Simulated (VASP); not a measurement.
# MnAl₃₁N₃₂: excited state by fixed occupations

MnAl₃₁N₃₂, defect, 64 atoms in the cell. PBE, excited states by fixed occupations; PAW potentials Al, N, Mn_pv (PBE set).

Electron moved: highest filled to lowest empty minority-spin level, shared evenly among levels of one energy; Spin moment (muB): 4.

## Input

INCAR.step1:
```
PREC = Normal ; ENCUT = 400
EDIFF = 1E-6 ; NELM = 200
ALGO = Normal ; ISMEAR = 0
SIGMA = 0.01 ; LREAL = Auto
LASPH = T ; LMAXMIX = 4
LORBIT = 11 ; LWAVE = T
LCHARG = F ; GGA = PE
ISYM = 0 ; ISPIN = 2
MAGMOM = 0.0625 0.0625 0.0625 0.0625 0.0625 0.0625 0.0625 0.0625 0.0625 0.0625 0.0625 0.0625 0.0625 0.0625 0.0625 0.0625 0.0625 0.0625 0.0625 0.0625 0.0625 0.0625 0.0625 0.0625 0.0625 0.0625 0.0625 0.0625 0.0625 0.0625 0.0625 0.0625 0.0625 0.0625 0.0625 0.0625 0.0625 0.0625 0.0625 0.0625 0.0625 0.0625 0.0625 0.0625 0.0625 0.0625 0.0625 0.0625 0.0625 0.0625 0.0625 0.0625 0.0625 0.0625 0.0625 0.0625 0.0625 0.0625 0.0625 0.0625 0.0625 0.0625 0.0625 0.0625 ; NBANDS = 157
IBRION = 2 ; NSW = 80
EDIFFG = -0.01 ; NUPDOWN = 4
```

INCAR.step2, as INCAR.step1 but for:
```
- EDIFF = 1E-6
- ALGO = Normal
- ISMEAR = 0
- NBANDS = 157
- IBRION = 2
- NSW = 80
- EDIFFG = -0.01
- NUPDOWN = 4
+ EDIFF = 1E-5
+ ALGO = All
+ ISMEAR = -2
+ NBANDS = 160
+ ISTART = 1
+ LDIAG = F
+ FERWE = 135*1 25*0
+ FERDO = 130*1 1*0 1*1 28*0
```

INCAR.step3, as INCAR.step2 but for:
```
+ IBRION = 2
+ NSW = 40
+ EDIFFG = -0.03
+ POTIM = 0.2
```

INCAR.step4, as INCAR.step3 but for:
```
- EDIFF = 1E-5
- ALGO = All
- ISMEAR = -2
- LWAVE = T
- NBANDS = 160
- ISTART = 1
- LDIAG = F
- IBRION = 2
- NSW = 40
- EDIFFG = -0.03
- POTIM = 0.2
- FERWE = 135*1 25*0
- FERDO = 130*1 1*0 1*1 28*0
+ EDIFF = 1E-6
+ ALGO = Normal
+ ISMEAR = 0
+ LWAVE = F
+ NBANDS = 157
+ NUPDOWN = 4
```

KPOINTS:
```
k-points
0
Gamma
  1 1 1
```

POSCAR.step1:
```
MnAl31N32
1.0
    8.8000000000      0.0000000000      0.0000000000
    0.0000000000      8.8000000000      0.0000000000
    0.0000000000      0.0000000000      8.8000000000
Al N Mn
31 32 1
Direct
    0.0002382500      0.2495202400      0.2508635100
    0.2500183700     -0.0005946400      0.2516785900
    0.2507473500      0.2518989200      0.0012521700
    0.0008212000      0.0000948400      0.4987202400
    0.0007478200      0.2500285900      0.7507103800
    0.2499382400     -0.0008314600      0.7488114600
    0.2507387700      0.2514084900      0.4996239600
    0.0004628300      0.5015126600     -0.0009926200
   -0.0004340500      0.7486863200      0.2512824000
    0.2502473600      0.4994300500      0.2480820200
    0.2497489900      0.7510788500     -0.0003811400
   -0.0005260900      0.5006767600      0.4985617500
    0.0000127700      0.7506293300      0.7490745900
    0.2490186800      0.5002345900      0.7498428900
    0.2496891200      0.7501894100      0.5002068300
    0.4989115800     -0.0007959000      0.0004629500
    0.5012220300      0.2514847200      0.2490021200
    0.7511920000      0.0008135600      0.2499243400
    0.7505093900      0.2508947600      0.0019752000
    0.4987702800      0.0006378900      0.4998031800
    0.4997277200      0.2512540200      0.7508838000
    0.7488178500     -0.0003571300      0.7502186400
    0.7483709200      0.2509358200      0.4998786100
    0.5001462000      0.5003412900      0.0019982000
    0.5000049100      0.7495618200      0.2519218700
    0.7493998100      0.4993738100      0.2484037400
    0.7511811600      0.7502711300      0.0004953900
    0.5001522200      0.4998135000      0.4990826300
    0.4990879300      0.7504519800      0.7501056000
    0.7518013200      0.4991121500      0.7494192200
    0.7488195800      0.7515169900      0.4985813900
    0.1258351000      0.1265845600      0.1248103300
    0.1257829700      0.3725770500      0.3745339200
    0.3731046600      0.1251619100      0.3749790100
    0.3741048500      0.3760307700      0.1253688100
    0.1243815200      0.1243935400      0.6233180000
    0.1247614400      0.3773509900      0.8741717200
    0.3754430400      0.1243542200      0.8758733400
    0.3754649200      0.3747088500      0.6229678800
    0.1243937900      0.6263190900      0.1246971900
    0.1256778200      0.8744317400      0.3728752000
    0.3754504500      0.6253311300      0.3743219900
    0.3745556000      0.8752975100      0.1243064500
    0.1253607400      0.6247436500      0.6223245300
    0.1248105900      0.8743021200      0.8740327500
    0.3754249400      0.6244243600      0.8755794300
    0.3762014300      0.8751343000      0.6232349300
    0.6241522200      0.1259993800      0.1246837600
    0.6240681000      0.3748733600      0.3755401000
    0.8752660200      0.1257005100      0.3740489900
    0.8746670800      0.3746927200      0.1249514100
    0.6226222400      0.1247107600      0.6234695800
    0.6265379600      0.3767247200      0.8768650100
    0.8758868600      0.1244319400      0.8760553700
    0.8747524700      0.3756649700      0.6239646200
    0.6243187500      0.6255010000      0.1269699200
    0.6249510800      0.8775110100      0.3780752000
    0.8735395400      0.6249492200      0.3739106700
    0.8748240100      0.8743803500      0.1249053200
    0.6260643700      0.6260359000      0.6252731800
    0.6249845200      0.8751147200      0.8751243900
    0.8756265000      0.6249879800      0.8755471100
    0.8735113100      0.8758735100      0.6269458100
    0.0001889900     -0.0016051900      0.0015010000
```

Commands (each step's output is kept before the next begins):
```
cat potpaw_PBE.64/Al/POTCAR potpaw_PBE.64/N/POTCAR potpaw_PBE.64/Mn_pv/POTCAR > POTCAR
cp INCAR.step1 INCAR
cp POSCAR.step1 POSCAR
mpirun -np 4 vasp_gam > vasp.out
cp CONTCAR POSCAR
cp INCAR.step2 INCAR
mpirun -np 4 vasp_gam > vasp.out
cp INCAR.step3 INCAR
mpirun -np 4 vasp_gam > vasp.out
cp CONTCAR POSCAR
rm WAVECAR CHG
cp INCAR.step4 INCAR
mpirun -np 4 vasp_gam > vasp.out
```

## Result

- Vertical excitation (eV): 3.10
- Zero-phonon line (eV): 2.83
- Vertical emission (eV): 2.60

Limits: The levels moved can belong to the host crystal rather than to the defect; other total spins weren't compared; the defect repeats every 8.8 Å, so neighbours still act on it; the other spin has levels only 0.3 eV apart, so lower excitations exist.

VASP 6.6.1 took 1935 s on 4 cores (Intel Xeon Platinum 8488C (Sapphire Rapids)), a shared host.
